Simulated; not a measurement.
**Si: relaxed-ion elastic tensor**

Method: DFT PBE, scalar-relativistic, plane waves, PAW. Plane waves to 420 eV; Γ-centred k mesh 8×8×8; fixed occupations. No spin polarisation.

The cell, relaxed at this level:
```
Si
1.0
     0.00000    2.73510    2.73510
     2.73510    0.00000    2.73510
     2.73510    2.73510    0.00000
Si
2
Direct
  0.75000 0.75000 0.75000
  0.50000 0.50000 0.50000
```

The cell has the diamond type, in a space group that the Crystallography Open Database lists for this formula; it was reached from a generator's guess.

(1) Give the relaxed-ion elastic constants (GPa, Voigt order xx yy zz yz xz xy, on the Cartesian axes of the cell above).

(2) Is the crystal stable against homogeneous strain?

(3) And the moduli of a polycrystal (Hill averages)?

## Answers

(1)
```
153.1  56.8  56.8   0.0   0.0   0.0
 56.8 153.1  56.8   0.0   0.0   0.0
 56.8  56.8 153.1   0.0   0.0   0.0
  0.0   0.0   0.0  74.3   0.0   0.0
  0.0   0.0   0.0   0.0  74.3   0.0
  0.0   0.0   0.0   0.0   0.0  74.3
```

(2) Yes: the least eigenvalue of the tensor is 74.3 GPa.

(3) B = 89 GPa, G = 62 GPa, E = 152 GPa, ν = 0.22.

Timing: the PBE elastic-constant run behind this (2 atoms in its input) took 12 s of wall time on one thread of Intel Xeon at 2.7 GHz, with a peak memory of 0.36 GiB. The host was shared, so the time is rough. The program was a development build.
